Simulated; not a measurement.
# YRu5, a cell with some sites substituted

```yaml
crystal:
  lattice:
    - [5.33265, 0.00626, 0.01696]
    - [-2.66090, 4.60565, -0.02768]
    - [0.01365, -0.01784, 4.30224]
  atoms:
    - { symbol: Ru, position: [0.32777, 0.66132, 0.98634] }
    - { symbol: Ru, position: [0.67186, 0.33698, 0.97266] }
    - { symbol: Ru, position: [0.46978, 0.99731, 0.46149] }
    - { symbol: Ru, position: [0.50754, 0.51442, 0.53788] }
    - { symbol: Ru, position: [0.99565, 0.51678, 0.45827] }
    - { symbol: Y, position: [0.96336, 0.99952, 0.00310] }
```

Method: PBE, no spin polarisation; PAW, plane waves to 420 eV, 4×4×4 (shifted by 0.5, 0, 0.5 steps) mesh, fermi-dirac occupations (width 0.1 eV), atoms fixed.

**Question.** What is the formation energy?

**Answer.** 0.21 eV an atom against the elements' usual phases (free molecules for gases, crystals otherwise, with no correction for O₂ or N₂), so at this geometry it isn't bound against them. Relaxing would lower it.

**Question.** Which atom feels the largest force, and which way?

**Answer.** The largest is on Ru4: 1.24 eV/Å, components (0.10, -0.25, -1.21). It makes 150° with the line to a nearest neighbour, Ru1 at 2.44 Å, pointing away from it.

**Question.** Describe some of the short contacts.

**Answer.** Ru–Ru at 2.44 Å: least valence density 0.62 e/Å³ and ELF 0.33 there. Y–Ru at 2.91 Å: least valence density 0.23 e/Å³ and ELF 0.15 there. These are pseudo-fields; inside the PAW spheres they differ from the all-electron ones.

**Question.** Is the cell too large or too small?

**Answer.** The pressure is -4.5 GPa (compression positive), so with the atoms held at these fractions the cell would first shrink; the forces are large, so a full relaxation may end otherwise. The principal stresses -5.8, -5.2, -2.6 GPa differ, so its shape would change too.

**Question.** Metal or insulator?

**Answer.** It is a metal, with about 10 states/eV a cell as the mean within 0.25 eV of the Fermi level, mostly Ru d (90 %).

Origin: a cell with some sites substituted, so it need not be a known compound. Caveats: many states at the Fermi level without spin polarisation, so a magnetic state may lie lower; the k mesh is coarse if the cell is a metal.

The run behind this (6 atoms in its input) took 78 s on 2 threads (processor not recorded). The program was a development build.
